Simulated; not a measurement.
Level of theory: DFT PBE, scalar-relativistic, plane waves, PAW. All cells share a 420 eV cutoff and Γ-centred k meshes spaced about 0.3 Å⁻¹ or finer (0.25 for metals, 2π included). No spin polarisation.

Temperature and zero-point effects are left out.

Two relaxed structures of Zr4B2S:

1.

```yaml
crystal:
  lattice:
    - [6.04115, 0.00000, 0.00000]
    - [0.00000, 3.50807, 0.00000]
    - [-1.98561, 0.00000, 5.85631]
  atoms:
    - { symbol: Zr, position: [0.26113, 0.50000, 0.27947] }
    - { symbol: Zr, position: [0.75874, 0.00000, 0.27683] }
    - { symbol: Zr, position: [0.73887, 0.50000, 0.72053] }
    - { symbol: Zr, position: [0.24126, 0.00000, 0.72317] }
    - { symbol: B, position: [0.50000, 0.00000, 0.50000] }
    - { symbol: B, position: [0.00000, 0.50000, 0.50000] }
    - { symbol: S, position: [0.00000, 0.00000, 0.00000] }
```

2.

```yaml
crystal:
  lattice:
    - [1.77128, 1.02265, 11.15322]
    - [-1.77128, 1.02265, 11.15322]
    - [0.00000, -2.04530, 11.15322]
  atoms:
    - { symbol: Zr, position: [0.88394, 0.88394, 0.88394] }
    - { symbol: Zr, position: [0.70673, 0.70673, 0.70673] }
    - { symbol: Zr, position: [0.29327, 0.29327, 0.29327] }
    - { symbol: Zr, position: [0.11606, 0.11606, 0.11606] }
    - { symbol: B, position: [0.40793, 0.40793, 0.40793] }
    - { symbol: B, position: [0.59207, 0.59207, 0.59207] }
    - { symbol: S, position: [0.50000, 0.50000, 0.50000] }
```

Question: Which form is favoured at zero pressure, and by what margin per atom?

Answer: Cell 1 is lower, by 72 meV/atom. Cell 1 has space group P2/m (No. 10), 17.7 Å³/atom and no gap on its mesh; cell 2 has space group R-3m (No. 166), 17.3 Å³/atom and no gap. Counting B or S atoms around Zr (for each partner element, those within 1.25 times its shortest distance or 1.15 times the sum of covalent radii, where it is the nearest in units of that sum or under 1.3; a slash parts the counts of unlike sites), cell 1 has Zr 4/5 and cell 2 has Zr 3/6. Both come from trial cells of a structure search.

Trial moments fell under 0.15 μB along the way in P2/m and R-3m; another start might hold them. With atoms moved at random, cell 1 came back. Cell 2 had no clear such test and can be a saddle point.

Wall-clock times, where recorded: PBE single point (2 runs, 7 atoms), 88 s to 1.8 min each on one thread; PBE cell relaxation (2 runs, 7 atoms), 11 to 22 min each on one thread; PBE phonon run, 29 min on 3 threads. They ran on Intel Xeon at 2.5 GHz (Skylake/Cascade Lake). Launch command of the longest: `dft run input.yaml --threads 3 --pin off --max-ram 7680MiB --backend cpu --events-out ev --progress --plain --runs-dir out`. The times give a sense of scale, and aren't a controlled comparison. The hosts were shared, so the times are rough. The program was a development build.
